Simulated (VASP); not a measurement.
**VASP 6.6.1, PBE single-point calculation, GaP (strained wurtzite)**

INCAR

```
GGA = PE
NSW = 0
LCHARG = .FALSE.
SIGMA = 0.02
ISMEAR = -1
ISIF = 2
LWAVE = .FALSE.
IBRION = -1
PREC = Accurate
LREAL = .FALSE.
NELM = 120
NBANDS = 26
ENCUT = 520
LASPH = .TRUE.
EDIFF = 1E-7
```

KPOINTS

```
KPOINTS created by Atomic Simulation Environment
0
Gamma
12 12 4
0 0 0
```

KPOINTS_OPT

```
special points
6
Reciprocal
0.0000000000 0.0000000000 0.0000000000 1
0.5000000000 0.0000000000 0.0000000000 1
0.3333333333 0.3333333333 0.0000000000 1
0.0000000000 0.0000000000 0.5000000000 1
0.5000000000 0.0000000000 0.5000000000 1
0.3333333333 0.3333333333 0.5000000000 1
```

POSCAR

```
Ga P
 1.0000000000000000
     3.8421141783299215    0.0000000000288675    0.0000000000000000
    -1.9210570891899608    3.3273684826596535    0.0000000000000000
     0.0000000000000000    0.0000000000000000    6.2736172223000004
 Ga  P
   2   2
Cartesian
 -0.0000000000166667  2.2182456551160579 -0.0002615836360137
  1.9210570891566272  1.1091228275724627  3.1365470275139873
 -0.0000000000166667  2.2182456551160579  2.3528680419985140
  1.9210570891566272  1.1091228275724627  5.4896766531485151
```

VASP ran with the recommended PBE PAW datasets (36 valence electrons in the cell).

Command

```
mpirun -np 1 vasp_std
```

From OUTCAR

```
k-points           NKPTS =     57   k-points in BZ     NKDIM =     57   number of bands    NBANDS=     26

   NELECT =      36.0000    total number of electrons

   dimension x,y,z NGX =    30 NGY =   30 NGZ =   48
   dimension x,y,z NGXF=    60 NGYF=   60 NGZF=   96

  energy-cutoff  :      520.00
  volume of cell :       80.20
      direct lattice vectors                 reciprocal lattice vectors
     3.842114178  0.000000000  0.000000000     0.260273369  0.150268899  0.000000000
    -1.921057089  3.327368483  0.000000000    -0.000000000  0.300537799  0.000000000
     0.000000000  0.000000000  6.273617222     0.000000000  0.000000000  0.159397675

 k-points in reciprocal lattice and weights: KPOINTS created by Atomic Simulation Env
   0.00000000  0.00000000  0.00000000       0.002
   0.08333333  0.00000000  0.00000000       0.010
   0.16666667 -0.00000000  0.00000000       0.010
   0.25000000  0.00000000  0.00000000       0.010
   0.33333333 -0.00000000  0.00000000       0.010
   0.41666667  0.00000000  0.00000000       0.010
   0.50000000  0.00000000  0.00000000       0.005
   0.08333333  0.08333333  0.00000000       0.010
   ...

 E-fermi :   5.2008

 k-point     1 :       0.0000    0.0000    0.0000
  band No.  band energies     occupation
      1      -9.9112      2.00000
      2      -9.8227      2.00000
      3      -9.8171      2.00000
      4      -9.8171      2.00000
      5      -9.8020      2.00000
      6      -9.8020      2.00000
      7      -9.7303      2.00000
      8      -9.7303      2.00000
      9      -9.7085      2.00000
     10      -9.7085      2.00000
     11      -7.8272      2.00000
     12      -5.6976      2.00000
     13      -1.9392      2.00000
     14       3.5401      2.00000
     15       3.5401      2.00000
     16       4.7088      2.00000
     17       4.8292      2.00000
     18       4.8292      2.00000
     19       6.1288      0.00000
     20       6.7954      0.00000
     21       8.4515      0.00000
     22       8.4515      0.00000
     23       8.9461      0.00000
     24      10.3643      0.00000
     25      10.3643      0.00000
     26      12.7348      0.00000

 k-point     2 :       0.0833    0.0000    0.0000
  band No.  band energies     occupation
      1      -9.9129      2.00000
      2      -9.8253      2.00000
      3      -9.8194      2.00000
      4      -9.8148      2.00000
      5      -9.7996      2.00000
      6      -9.7992      2.00000
      7      -9.7314      2.00000
      8      -9.7302      2.00000
      9      -9.7102      2.00000
     10      -9.7078      2.00000
     11      -7.7457      2.00000
     12      -5.6321      2.00000
     13      -1.8934      2.00000
     14       2.9008      2.00000
     15       3.3876      2.00000
     16       4.1478      2.00000
     17       4.6112      2.00000
     18       4.7334      2.00000
     19       6.6699      0.00000
     20       7.2470      0.00000
     21       8.3794      0.00000
     22       8.6339      0.00000
     23       9.1396      0.00000
     24      10.3355      0.00000
     25      10.6485      0.00000
     26      12.1510      0.00000

 k-point     3 :       0.1667   -0.0000    0.0000
  band No.  band energies     occupation
      1      -9.9181      2.00000
      2      -9.8433      2.00000
      3      -9.8143      2.00000
      4      -9.8091      2.00000
      5      -9.7924      2.00000
      6      -9.7915      2.00000
      7      -9.7344      2.00000
      8      -9.7292      2.00000
      9      -9.7148      2.00000
     10      -9.7060      2.00000
     11      -7.5061      2.00000
     12      -5.4437      2.00000
     13      -1.7798      2.00000
     14       1.7867      2.00000
     15       2.9405      2.00000
     16       3.0335      2.00000
     17       4.3019      2.00000
     18       4.4783      2.00000
     19       7.0316      0.00000
     20       7.7907      0.00000
     21       8.7922      0.00000
     22       9.0607      0.00000
     23       9.3331      0.00000
     24      10.7674      0.00000
     25      11.3351      0.00000
     26      11.4085      0.00000

 k-point     4 :       0.2500    0.0000    0.0000
  band No.  band energies     occupation
      1      -9.9258      2.00000
      2      -9.8664      2.00000
      3      -9.8076      2.00000
      4      -9.8024      2.00000
      5      -9.7820      2.00000
      6      -9.7814      2.00000
      7      -9.7385      2.00000
      8      -9.7263      2.00000
      9      -9.7205      2.00000
     10      -9.7034      2.00000
     11      -7.1243      2.00000
     12      -5.1643      2.00000
     13      -1.6961      2.00000
     14       0.8263      2.00000
     15       1.6974      2.00000
     16       2.6415      2.00000
     17       3.8006      2.00000
     18       4.1608      2.00000
     19       6.8104      0.00000
     20       8.0029      0.00000
     21       9.1834      0.00000
     22       9.4186      0.00000
     23       9.6018      0.00000
     24      11.1230      0.00000
     25      12.0599      0.00000
     26      12.5703      0.00000

 k-point     5 :       0.3333   -0.0000    0.0000
  band No.  band energies     occupation
      1      -9.9335      2.00000
      2      -9.8882      2.00000
      3      -9.8015      2.00000
      4      -9.7974      2.00000
      5      -9.7719      2.00000
      6      -9.7713      2.00000
      7      -9.7429      2.00000
      8      -9.7255      2.00000
      9      -9.7212      2.00000
     10      -9.7004      2.00000
     11      -6.6322      2.00000
     12      -4.8800      2.00000
     13      -1.8153      2.00000
     14       0.3279      2.00000
     15       0.6002      2.00000
     16       2.3135      2.00000
     17       3.1894      2.00000
     18       3.8780      2.00000
     19       6.5538      0.00000
     20       7.9412      0.00000
     21       8.9784      0.00000
     22       9.5213      0.00000
     23       9.9401      0.00000
     24      11.9703      0.00000
     25      12.4351      0.00000
     26      13.4686      0.00000

 k-point     6 :       0.4167    0.0000    0.0000
  band No.  band energies     occupation
      1      -9.9389      2.00000
      2      -9.9038      2.00000
      3      -9.7975      2.00000
      4      -9.7948      2.00000
      5      -9.7653      2.00000
      6      -9.7634      2.00000
      7      -9.7464      2.00000
      8      -9.7286      2.00000
      9      -9.7162      2.00000
     10      -9.6980      2.00000
     11      -6.1101      2.00000
     12      -4.7637      2.00000
     13      -2.0043      2.00000
     14      -0.4157      2.00000
     15       0.4798      2.00000
     16       2.1011      2.00000
     17       2.6175      2.00000
     18       3.6894      2.00000
     19       6.3740      0.00000
     20       7.8156      0.00000
     21       8.7779      0.00000
     22       9.4938      0.00000
     23      10.4130      0.00000
     24      11.8007      0.00000
     25      12.9210      0.00000
     26      14.2867      0.00000

 k-point     7 :       0.5000    0.0000    0.0000
  band No.  band energies     occupation
      1      -9.9407      2.00000
      2      -9.9095      2.00000
      3      -9.7961      2.00000
      4      -9.7940      2.00000
      5      -9.7630      2.00000
      6      -9.7603      2.00000
      7      -9.7479      2.00000
      8      -9.7295      2.00000
      9      -9.7142      2.00000
     10      -9.6970      2.00000
     11      -5.8220      2.00000
     12      -4.8207      2.00000
     13      -2.0066      2.00000
     14      -0.8365      2.00000
     15       0.6010      2.00000
     16       2.0279      2.00000
     17       2.3502      2.00000
     18       3.6236      2.00000
     19       6.3090      0.00000
     20       7.7622      0.00000
     21       8.7045      0.00000
     22       9.4712      0.00000
     23      10.8281      0.00000
     24      11.4046      0.00000
     25      13.0466      0.00000
     26      14.4840      0.00000

 k-point     8 :       0.0833    0.0833    0.0000
  band No.  band energies     occupation
      1      -9.9164      2.00000
      2      -9.8376      2.00000
      3      -9.8158      2.00000
      4      -9.8109      2.00000
      5      -9.7950      2.00000
      6      -9.7939      2.00000
      7      -9.7330      2.00000
      8      -9.7301      2.00000
      9      -9.7130      2.00000
     10      -9.7068      2.00000
     11      -7.5851      2.00000
     12      -5.5050      2.00000
     13      -1.8130      2.00000
     14       2.1322      2.00000
     15       2.9871      2.00000
     16       3.3823      2.00000
     17       4.4175      2.00000
     18       4.4912      2.00000
     19       7.2490      0.00000
     20       7.6351      0.00000
     21       8.3247      0.00000
     22       9.0510      0.00000
     23       9.4627      0.00000
     24      10.2862      0.00000
     25      11.2623      0.00000
     26      11.7074      0.00000

 ...

  Total        1.4111721      1.4111721      2.1592930     -0.0000000      0.0000000      0.0000000
  in kB       28.1904089     28.1904089     43.1353149     -0.0000000      0.0000000      0.0000000
  external PRESSURE =      33.1720443 kB  Pullay stress =       0.0000000 kB

 POSITION                                       TOTAL-FORCE (eV/Angst)
 -----------------------------------------------------------------------------------
     -0.00000      2.21825      6.27336         0.000000      0.000000     -0.006624
      1.92106      1.10912      3.13655        -0.000000     -0.000000     -0.006624
     -0.00000      2.21825      2.35287         0.000000     -0.000000      0.006624
      1.92106      1.10912      5.48968         0.000000      0.000000      0.006624
 -----------------------------------------------------------------------------------
    total drift:                               -0.000000     -0.000000     -0.000308

  FREE ENERGIE OF THE ION-ELECTRON SYSTEM (eV)
  ---------------------------------------------------
  free  energy   TOTEN  =       -18.1841840259 eV

  energy  without entropy=      -18.1841840258  energy(sigma->0) =      -18.18418403
```

```
gap between bands v and c : 1.30 eV
least direct gap          : 1.30 eV
pressure                  : 3.3 GPa
```

Band v is the last that the valence electrons fill when counted band by band, and c is the next.

The run took about 1.7 min on one core of a shared host (Intel Xeon Platinum 8488C) and held 0.3 GiB at most.
